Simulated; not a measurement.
An input:

```yaml
crystal:
  lattice:
    - [0.0, 2.3923993362, 2.3923993362]
    - [2.3923993362, 0.0, 2.3923993362]
    - [2.3923993362, 2.3923993362, 0.0]
  atoms:
    - { symbol: Co, position: [0.125, 0.125, 0.125], spin: -0.337 }
    - { symbol: Co, position: [0.875, 0.875, 0.875], spin: -0.337 }
hamiltonian:
  xc: pbesol
  pseudopotentials:
    kind: paw
    paw:
      Co: "pseudopotentials/Co.paw"
basis:
  ecutwfc: 420
  fft_grid_basis: typed
kpoints:
  mp_grid: { grid: [13, 13, 13], shift: [0, 0, 0] }
magnetization:
  spin_polarized: true
scf:
  occupations: { method: fermi_dirac, width: 0.05 }
  lower_state_search: "off"
output:
  stress: true
  write_density: true
  write_potential: true
  elf: true
  volumetric_format: npy
```

Terminal output

```
Warning: the record states the generating functional pbe (its physics header spells it `PBE`), which answers neither for hamiltonian.xc's functional nor for the pbesol family's — results may be inconsistent (PPs are generated against a specific XC)
Engine: dft, x86_64-unknown-linux-gnu
Pseudopotentials: kind: paw
Pseudopotential: Co, paw, valence charge 17, recommended cutoff 420 eV (normal) 
Functional definition: PBEsol
  exchange = pbesol_x
  correlation = pbesol_c
Crystal: 2 atoms, lattice volume = 27.386 Å³
Basis set: ecut = 420 eV, 531 PW (Γ)
Bands: 22, of which v1, the nominal top of the filled ones, is band 17 counted from 1 (16 counted from 0)
Symmetry: 48 space group operations
Space group: Fd-3m (ITA 227), of the structure as read, at distance tolerance 3.0e-5 Å
Magnetic group: BNS 227.128 (UNI 1630), of the structure as read, at distance tolerance 3.0e-5 Å
k-points: 84 of 2197
Non-local potential: Co, projectors of the file, l = 0: 3, l = 1: 2, l = 2: 3, l = 3: 1
PAW form: soft (Blöchl's): semilocal exchange-correlation on the pseudo side does not see the compensation charge
PAW frozen core: Co, regenerated for the run's functional, and the local potential with it (the file was generated under x = pbe(κ = 0.804, μ = 0.2195149727645171), c = pbe(β = 0.06672455060314922))
PAW one-centre angular grid: Co, 590 points (default); XC on 64 Gauss nodes
Initial density: superposition of atomic densities (chi_scale 0.1, normalization cell)
Starting moments: Σ|m| = 0.674 μB on 2 of 2 sites
Initial wavefunctions: pseudopotential atomic-orbital guess
Functional: x = pbesol(κ = 0.804, μ = 0.12345679012345678), c = pbesol(β = 0.046)
iter 1 solved again at ethr=2.14e-3 eV; its pass at ethr=3.10e-3 eV (dr2=7.29e-1 eV) is discarded
SCF iter   1: F=—  HF=-10183.299820 eV  |F-HF|=—  |Δ(HF+E_count)|=         —  Δρ=2.46e-2 (↑2.45e-2 ↓2.46e-2)  dr2=7.32e-1  dr2_m=3.91e-3  M=-0.599 μB ∫|m|=0.600 μB  β_m=0.30  ethr=2.14e-3  ⟨swp⟩=1.0  Hψ=19491  notcnv=0
spin=Collinear: Kerker preconditioning applied to the charge; magnetization (m = ρ↑ − ρ↓) channel mixes plain (no charge-response kernel on spin).
SCF iter   2: F=—  HF=-10183.220277 eV  |F-HF|=—  |Δ(HF+E_count)|=   7.95e-2  Δρ=1.88e-2 (↑1.88e-2 ↓1.70e-2)  dr2=3.68e-1  dr2_m=1.47e-3  M=-0.583 μB ∫|m|=0.585 μB  β_m=0.30  ethr=2.14e-3  ⟨swp⟩=2.0  Hψ=4321  notcnv=0
SCF iter   3: F=—  HF=-10183.129428 eV  |F-HF|=—  |Δ(HF+E_count)|=   9.08e-2  Δρ=9.66e-3 (↑9.66e-3 ↓8.35e-3)  dr2=1.01e-1  dr2_m=7.76e-4  M=-0.571 μB ∫|m|=0.573 μB  β_m=0.30  ethr=1.08e-3  ⟨swp⟩=2.0  Hψ=4884  notcnv=0
SCF iter   4: F=—  HF=-10183.083726 eV  |F-HF|=—  |Δ(HF+E_count)|=   4.57e-2  Δρ=3.92e-3 (↑3.24e-3 ↓3.92e-3)  dr2=5.66e-3  dr2_m=6.58e-4  M=-0.556 μB ∫|m|=0.561 μB  β_m=0.30  ethr=2.96e-4  ⟨swp⟩=2.5  Hψ=6477  notcnv=0
SCF iter   5: F=—  HF=-10183.089203 eV  |F-HF|=—  |Δ(HF+E_count)|=   5.48e-3  Δρ=3.52e-3 (↑2.11e-3 ↓3.52e-3)  dr2=3.14e-3  dr2_m=6.11e-4  M=-0.545 μB ∫|m|=0.553 μB  β_m=0.30  ethr=1.66e-5  ⟨swp⟩=2.0  Hψ=7154  notcnv=0
...
SCF iter  16: F=—  HF=-10183.093613 eV  |F-HF|=—  |Δ(HF+E_count)|=   2.92e-5  Δρ=5.77e-4 (↑5.66e-4 ↓5.77e-4)  dr2=4.99e-8  dr2_m=8.20e-5  M=-0.487 μB ∫|m|=0.500 μB  β_m=0.16  ethr=9.12e-11  ⟨swp⟩=10.0  Hψ=28102  notcnv=0
SCF iter  17: F=—  HF=-10183.093658 eV  |F-HF|=—  |Δ(HF+E_count)|=   4.52e-5  Δρ=3.47e-4 (↑3.47e-4 ↓2.89e-4)  dr2=4.63e-7  dr2_m=2.53e-5  M=-0.464 μB ∫|m|=0.477 μB  β_m=0.31  ethr=9.12e-11  ⟨swp⟩=10.9  Hψ=31090  notcnv=0
SCF iter  18: F=—  HF=-10183.093682 eV  |F-HF|=—  |Δ(HF+E_count)|=   2.41e-5  Δρ=8.16e-5 (↑8.16e-5 ↓5.09e-5)  dr2=2.50e-7  dr2_m=1.07e-6  M=-0.437 μB ∫|m|=0.448 μB  β_m=0.66  ethr=9.12e-11  ⟨swp⟩=4.1  Hψ=11133  notcnv=0
SCF iter  19: F=—  HF=-10183.093684 eV  |F-HF|=—  |Δ(HF+E_count)|=   2.26e-6  Δρ=2.38e-5 (↑2.02e-5 ↓2.38e-5)  dr2=1.54e-7  dr2_m=7.34e-8  M=-0.430 μB ∫|m|=0.440 μB  β_m=0.80  ethr=9.12e-11  ⟨swp⟩=3.0  Hψ=8423  notcnv=0
SCF iter  20: F=—  HF=-10183.093684 eV  |F-HF|=—  |Δ(HF+E_count)|=   1.78e-7  Δρ=3.10e-5 (↑2.56e-5 ↓3.10e-5)  dr2=4.14e-7  dr2_m=7.15e-9  M=-0.430 μB ∫|m|=0.440 μB  β_m=0.64  ethr=9.12e-11  ⟨swp⟩=9.0  Hψ=25193  notcnv=0
iter 21 did not close the SCF: its close was put off for a magnetic moment that had not settled (scf_convergence_deferred on its scf_iter line)
SCF iter  21: F=-10183.093684 eV  HF=-10183.093684 eV  |F-HF|=2.80e-8  |Δ(HF+E_count)|=   6.08e-8  Δρ=1.19e-5 (↑7.54e-6 ↓1.19e-5)  dr2=4.49e-8  dr2_m=4.13e-9  M=-0.430 μB ∫|m|=0.441 μB  β_m=0.82  ethr=9.12e-11  ⟨swp⟩=5.4  Hψ=21633  notcnv=0
SCF iter  22: F=-10183.093684 eV  HF=-10183.093684 eV  |F-HF|=5.22e-9  |Δ(HF+E_count)|=   3.10e-9  Δρ=3.64e-6 (↑2.23e-6 ↓3.64e-6)  dr2=5.05e-9  dr2_m=3.45e-10  M=-0.430 μB ∫|m|=0.440 μB  ethr=9.12e-11  ⟨swp⟩=5.5  Hψ=20507  notcnv=0
SCF 1 converged in 22 iterations: F = -10183.093684 eV  dr2 = 5.05e-9
SCF converged after 22 iterations
Magnetization: -0.4298 μB (16.7851 up, 17.2149 down)
Absolute magnetization: 0.4406 μB (∫|ρ↑−ρ↓|, with the PAW one-centre terms)
Spin contamination: 0.0015 ħ² per cell (⟨S²⟩ above its minimum at these occupations)
Per-site moments (μB) at R_I (Å): [(-0.20961630204525006, 0.854649922972819), (-0.20961630204525003, 0.854649922972819)]
Free energy (F): -10183.093684 eV
Harris-Foulkes:  -10183.093684 eV  (|F-HF|=5.22e-9)
Internal energy: -10183.063287 eV  (E = F + TS)
E sigma→0 (E₀):  -10183.078486 eV
Entropy (-TS):   -0.030398 eV (-15.199 meV/atom)
Fermi energy:    13.794106 eV
--- Per-component energies (eV) ---
  E_band       = -659.930734
  E_kinetic    = 916.528601
  E_local      = -6993.421238  (includes V_loc(G=0)·N_el)
  E_nonlocal   = 917.357443
  E_hartree    = 2948.742297
  E_xc         = -314.923592
  E_vxc        = -408.292691  (∫ρ·V_xc dr)
  E_paw        = -2972.647459  (= ΣΔE_a)
  E_vpaw       = -989.595259  (= ΣTr[D̂ρ^β])
  E_aug_tail   = 0.000115  (compensation charges beyond the density's cutoff)
  E_ewald      = -4685.076293
  E_core_change = 0.376838  (= ΣΔE_core)
  E_smearing   = -0.030398  (= −TS)
  E_closure    = 0.000000  (closes the sum)
  Σ components = -10183.093684   (vs F -10183.093684, Δ=0.00e0)
--- Stress (GPa, compression-positive) ---
        6.263762       0.000000       0.000000
        0.000000       6.263762       0.000000
        0.000000      -0.000000       6.263762
  P = ⅓ Tr σ = 6.2638 GPa (62.638 kbar)
--- Band table (eV; the first three rows and the last of 168) ---
  k-point 0 ↑: bands = ["-81.2730", "-80.9334", "-44.8171", "-44.8171", "-44.8171", "-44.3011", "-44.3011", "-44.3011", "6.3657", "10.4683", "10.4683", "10.6963", "10.6963", "10.6963", "12.7172", "12.7172", "12.7172", "14.2563", "14.2563", "27.8161", "27.8161", "27.8161"]
  k-point 1 ↑: bands = ["-81.2693", "-80.9370", "-44.8207", "-44.8207", "-44.8165", "-44.3025", "-44.2976", "-44.2976", "6.4908", "10.3905", "10.3905", "10.7032", "10.8054", "10.8054", "12.6556", "12.7085", "12.7085", "14.2559", "14.2559", "25.5027", "26.9303", "26.9303"]
  k-point 2 ↑: bands = ["-81.2584", "-80.9475", "-44.8303", "-44.8303", "-44.8151", "-44.3062", "-44.2881", "-44.2881", "6.8589", "10.3029", "10.3029", "10.7297", "10.9674", "10.9674", "12.4793", "12.7029", "12.7029", "14.2503", "14.2503", "23.0277", "26.0699", "26.0699"]
  k-point 83 ↓: bands = ["-81.3755", "-81.3450", "-45.1855", "-45.1759", "-44.8483", "-44.7845", "-44.4509", "-44.4426", "9.5211", "9.5659", "10.8677", "10.9334", "11.3613", "11.5266", "11.8376", "12.0883", "14.1844", "14.2001", "15.5439", "16.5979", "16.8959", "17.5997"]
```

The PBEsol equation of state behind this (2 atoms in its input) took 15 s on 2 threads (processor not recorded). The program was a development build.
